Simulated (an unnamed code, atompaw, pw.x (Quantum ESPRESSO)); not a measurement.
## Ta: does the PAW (atompaw) potential hold in the solid?

* Element: Ta (Z = 73)
* Generator: atompaw 4.2.0.5
* Type: PAW
* Functional: LDA (PW92)
* Relativity: scalar-relativistic
* Frozen core: [Kr] 4d10 4f14
* Valence charge: 13
* Reference configuration: 5s2 5p6 5d3 6s2 6p0
* Partial waves: 5s (bound): rc 1.50 bohr; 6s (bound): rc 1.54 bohr; 5p (bound): rc 1.70 bohr; 6p (bound, empty): rc 1.80 bohr; 5d (bound): rc 2.25 bohr; 5d channel at 3.95 Ry: rc 2.25 bohr
* Local potential: bessel scheme, radius 1.90 bohr
* Core correction: smooth core density matched at 1.45 bohr
* Augmentation charge: besselshape compensation charge, radius 1.70 bohr; PAW radius 2.25 bohr; waves and projectors: custom polynom2 7 10 vanderbiltortho

Atomic tests: cutoffs needed: 21 Ry and 55 Ry (the cutoffs (Ry, on a coarse ladder) from which the occupation-weighted sum of valence levels, in a spherical-Bessel basis at the reference potential, stays within 10 and 1 mRy of its value at 400 Ry); ghost test: no extra level below or beside the all-electron valence levels (s, p, d, f tested) (spherical-Bessel basis up to 400 Ry, 20 bohr box); lowest eigenvalue of the overlap operator: 0.45 (s channel).

Crystal test: bcc Ta in pw.x 7.5, no spin, 14³ k-points, Fermi–Dirac smearing 0.01 Ry, cutoffs 70/700 Ry. The reference is all-electron LAPW (unnamed code) with the same functional, mesh and smearing; V0 and B0 come from Birch–Murnaghan fits to the pressures at five volumes. Errors are pseudo minus all-electron; Δ is the rms difference of the E(V) curves that follow from these fits, minima aligned, over ±6 % about the mean V0. Mesh and smearing are coarse, so the numbers serve the comparison and aren't converged zero-temperature values; the lattice is a test structure that the element need not adopt.

```csv
V (Å³/atom),P all-electron (GPa),P pseudo (GPa)
16.272,13.97,13.32
16.700,7.30,6.71
17.128,1.38,0.82
17.556,-3.88,-4.40
17.984,-8.54,-9.03
```

All-electron: a0 = 3.255 Å (V0 = 17.24 Å³/atom), B0 = 217.7 GPa.

Pseudopotential: mean pressure error (GPa): -0.56; a0 (Å): 3.252; a0 error (%): -0.08; B0 error (%): +0.3; Δ (meV/atom): 2.1.

**Question.** At the middle volume, how do free energy and pressure move when the wave cutoff is lowered (ecutrho held at 700 Ry)?

**Answer.**

```csv
cutoff (Ry),shift of F (meV/atom),shift of P (GPa)
32,+13.4,-0.09
42,+9.7,-0.05
56,+1.2,-0.02
```

The run at the middle volume (104 k-points, 8 iterations) took about 14 s on one core of a shared host (AMD EPYC 9R45 96-Core Processor, 96 threads, 376 GiB, load 70).
